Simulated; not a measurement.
Li₃Sb built on the BiF3 prototype, relaxed with r2SCAN, was run in a PAW code under altered settings. All numbers are computed, without spin polarisation but where a row says otherwise.

```
Li Sb
1.0
     0.00000    3.27168    3.27168
     3.27168    0.00000    3.27168
     3.27168    3.27168    0.00000
Li Sb
3 1
Direct
  0.25000 0.25000 0.25000
  0.75000 0.75000 0.75000
  0.50000 0.50000 0.50000
  0.00000 0.00000 0.00000
```

The base run's other keys:
```yaml
kpoints:
  mp_grid: { grid: [4, 4, 4] }
hamiltonian:
  xc: hse06
scf:
  occupations: { method: fixed }
  n_extra_bands: 5
```

It takes 11 iterations with 1363 plane waves at 420 eV and 8 k points, and leaves a mean stress of -0.41 GPa. The gap over this mesh is 1.199 eV. It ran on 4 threads of Arm Neoverse V2, with other jobs on the host.

Outcomes, with energy and stress as changes against the base:
```tsv
setting	outcome	ΔF (meV/atom)	Δ mean stress (GPa)	gap on the mesh (eV)	iterations	wall time
PBE hybrid, exx coeff 0.3, omega 0.3 1/Å	converged	–	0.0	1.135	11	6.7 s
PBE hybrid, exx coeff 0.15, omega 0.1 1/Å	converged	–	+0.2	1.152	9	6.5 s
hamiltonian.pseudopotentials: nc (cutoff then 1088 eV)	converged	–	+0.3	1.201	15	21 s
```
A dash marks a value that wasn't obtained or can't be compared. Stress is positive in compression. The base took 6.7 s.

- PBE hybrid, exx coeff 0.3, omega 0.3 1/Å. That is 30 % exact exchange, screened with ω = 0.3 1/Å, against HSE06's 25 % screened at 0.208 1/Å. The mean stress moves by 0.0 GPa and the gap on the mesh by -0.064 eV (to 1.135). Totals of different functionals aren't comparable.
- PBE hybrid, exx coeff 0.15, omega 0.1 1/Å. That is 15 % exact exchange, screened with ω = 0.1 1/Å, against HSE06's 25 % screened at 0.208 1/Å. The mean stress moves by +0.2 GPa and the gap on the mesh by -0.047 eV (to 1.152). Totals of different functionals aren't comparable. The program warns that on this mesh the truncation of the exchange isn't bounded, so part of the change can be an error of the mesh.
- hamiltonian.pseudopotentials: nc. Another set of potentials replaces the default one; the cutoff becomes 1088 eV and the cell holds 24 electrons (base 24). The mean stress moves by +0.3 GPa and the gap on the mesh by +0.002 eV (to 1.201). Totals and absolute levels hang on the potentials; gap and stress can be compared.

Spin-orbit coupling is left out, which matters wherever the heavy atoms make up the band edges.

The program warns that its thresholds are loose for a hybrid's stress.

The meshes of the hybrids are coarse, so their gaps aren't converged to the digits shown.
